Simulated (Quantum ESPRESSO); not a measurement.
Crystal: WO2.

```
CELL_PARAMETERS angstrom
2.93669 0.00000 0.00000
-1.46835 2.54325 0.00000
0.00000 0.00000 4.73749
ATOMIC_POSITIONS crystal
W 0.00000 0.00000 0.00000
O 0.33333 0.66667 0.25200
O 0.66667 0.33333 0.74800
```

The cell comes from a database or a generator and needn't be the stable form of this composition.

Alike in all runs: program Quantum ESPRESSO 7.5; functional PBE; potentials or basis GBRV 1.5 PBE; cutoff 762 eV; density cutoff 6095 eV; k mesh 7 × 7 × 4; occupations gaussian, width 0.05 eV; hubbard terms W d U = 3 eV.

Starts and where they ended:

```csv
start,free energy over the lowest (meV/atom),net moment (μB),site or absolute moments (μB),gap
"collinear spin, ferromagnetic start of up to 2 μB; state fm; occupations atomic",26.8,1.51,W +0.70; O +0.10,none (metal or under the smearing width)
no spin polarisation; state nm; occupations atomic,0.0,-,-,none (metal or under the smearing width)
"collinear spin, zero start; state nm spin; fixed moment 0; occupations atomic",0.0,0.00,-,-
```

A still lower state may exist.

Caveats: U without spin polarisation on a metal has little footing (some runs); the total moment is fixed, so each spin has its own Fermi level (some runs).

Time and hardware: 3 timed runs behind this (PBE+U single point; inputs of 3 atoms) took 13 s to 2.4 min of wall time each, on 2 MPI ranks of Arm Neoverse V2. Launch command: `OMP_NUM_THREADS=1 mpirun -n 2 pw.x -nk 2 -in pw.in > pw.out`. The hosts were shared with other jobs.
